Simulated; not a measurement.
# Sc, omega (AlB2-type): geometry optimisation

The calculation used DFT, r2SCAN, plane waves (500 eV) with PAW, scalar-relativistic. The PAW files were generated under PBE, with cores re-solved for the functional.

k-point mesh 7×7×10, Fermi-Dirac smearing 0.1 eV, no spin polarisation. Cell and atoms relax.

Starting structure:

```
Sc
1.0
     5.20838    0.00000    0.00000
    -2.60419    4.51059    0.00000
     0.00000    0.00000    3.19273
Sc
3
Direct
  0.00000 0.00000 0.00000
  0.33333 0.66667 0.50000
  0.66667 0.33333 0.50000
```

Question: The pressure at the start is -0.5 GPa. By how much does the volume change?

Answer: From 25.00 to 24.73 Å³ per atom, -1.1 %. The final cell has a = 5.160 Å, c = 3.217 Å (c/a = 0.623).

Question: How much energy does the relaxation gain?

Answer: 1.7 meV per atom.

The r2SCAN relaxation behind this (3 atoms in its input) took 78 s (wall time) on one thread of Intel Xeon Platinum 8259CL (Skylake/Cascade Lake). The host was shared, and the program was a development build.
